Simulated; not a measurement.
Theory: DFT PBE, scalar-relativistic, plane waves, PAW. All cells share a 420 eV cutoff and Γ-centred k meshes spaced about 0.3 Å⁻¹ or finer (0.25 for metals, 2π included). No spin polarisation.

Relaxed forms of Bi3SbO3:

Cell 1.

```
CELL_PARAMETERS angstrom
3.84310 2.21881 3.63798
-3.84310 2.21881 3.63798
0.00000 -4.43763 3.63798
ATOMIC_POSITIONS crystal
Sb 0.04198 0.04198 0.04198
Bi 0.68795 0.23511 0.68795
Bi 0.68795 0.68795 0.23511
Bi 0.23511 0.68795 0.68795
O 0.49541 0.90367 0.49541
O 0.49541 0.49541 0.90367
O 0.90367 0.49541 0.49541
```

Cell 2.

```
CELL_PARAMETERS angstrom
4.28100 0.00000 0.00000
0.00000 7.60470 0.00000
-0.40670 0.00000 9.42858
ATOMIC_POSITIONS crystal
Sb 0.01569 0.27961 0.70111
Sb 0.01569 0.72039 0.70111
Bi 0.54539 0.00000 0.00992
Bi 0.56363 0.50000 0.00105
Bi 0.00885 0.24646 0.27115
Bi 0.00885 0.75354 0.27115
Bi 0.63188 0.00000 0.54168
Bi 0.59579 0.50000 0.50422
O 0.52716 0.23348 0.16266
O 0.52716 0.76651 0.16266
O 0.01493 0.00000 0.11929
O 0.99763 0.50000 0.13532
O 0.77416 0.72949 0.88210
O 0.77416 0.27051 0.88210
```

Task: Order them by Kohn–Sham gap, widest first, and say which is lowest in energy.

Result: Gaps on the mesh: 0.67 eV for cell 1, none for cell 2. Lowest in energy is cell 2; cell 1 lies 141 meV/atom higher. The widest gap doesn't belong to the lowest form. Counting O atoms around Bi and Sb (those within 1.25 times the shortest such distance or 1.15 times the sum of covalent radii; a plus sign parts nearer from farther groups; the shortest distance is added where it is long for a bond; a slash parts the counts of unlike sites): cell 1 (R3m, 26.6 Å³/atom) has Bi 2+1, Sb 9 from 3.8 Å; cell 2 (Pm, 21.9 Å³/atom) has Bi 4/3+2/3+3/4+2 from 3.8 Å/6 from 3.8 Å, Sb 1.

Gaps are read on each cell's k mesh and can be smaller between its points; Kohn–Sham gaps at this level usually fall short of measured ones, and a small gap can close altogether. These runs have no spin–orbit coupling, which can matter for Bi and Sb. Cells relaxed within their symmetry can be saddle points. Some structure types and database cells were kept out of the candidates from the start, so a known form may be missing.

Cost: of two of the runs behind this (PBE cell relaxation; inputs of 7 to 14 atoms), the shorter took 49 s of wall time and the longer 3.3 min, on 1 to 4 threads of AMD EPYC 9R45 (Zen 5). Launch command of the longer: `dft run input.yaml --threads 4 --pin off --max-ram 10240MiB --backend cpu --events-out ev --progress --plain --runs-dir out`. The hosts were shared, and the program was a development build.
